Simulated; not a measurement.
Structures of GaP$_{3}$: which is lowest?

Plane-wave DFT with scalar-relativistic PAW potentials, cutoff 420 eV, Γ-centred meshes chosen by cell and gap, Gaussian smearing with energies taken to zero width. Every cell was relaxed (cell and atoms) in a run of its own, within the symmetry of its start. Functional: PBE.

Relaxed structures (starts from databases or built by putting these elements on another compound's sites):
A. R-3c, 8 atoms in the computed cell, a = 5.011 Å, c = 21.514 Å; sites (symmetry × multiplicity) Ga -3. × 6, P .2 × 18; start: built
B. Pm-3m, 4 atoms in the computed cell, a = 3.994 Å; sites (symmetry × multiplicity) Ga m-3m × 1, P 4/mm.m × 3; start: built
C. P4/mmm, 4 atoms in the computed cell, a = 4.431 Å, c = 3.127 Å; sites (symmetry × multiplicity) Ga 4/mmm × 1, P 4/mmm × 1 + mmm. × 2; start: built

Question: Rank them by energy. Could pressure change the order?

Answer:
```csv
structure,group,E − E(lowest) (meV/atom),V (Å³/atom),gap on mesh (eV)
A,R-3c,0.0,19.49,0.00
C,P4/mmm,310,15.35,0.00
B,Pm-3m,400,15.93,0.00
```

A is lowest, 310 meV/atom under C. C is denser by 4.14 Å³/atom, so pressure favours it: ΔE/ΔV, with ΔE in eV and 1 eV/Å³ = 160.2 GPa, gives about 12 GPa for equal enthalpy if both cells were rigid, a rough figure since the two compress differently. Other structures may lie lower than all of these, and vibrations aren't counted.

Timing: 3 timed runs behind this (PBE cell relaxation; inputs of 4 to 8 atoms) needed 47 s to 6.3 min of wall time each, on one thread of Intel Xeon Platinum 8259CL (Skylake/Cascade Lake). Launch command: `dft run input.yaml --threads 1 --pin off --max-ram 2560MiB --backend cpu --events-out ev --progress --plain --runs-dir out`. The hosts were shared, so the times are rough. The program was a development build.
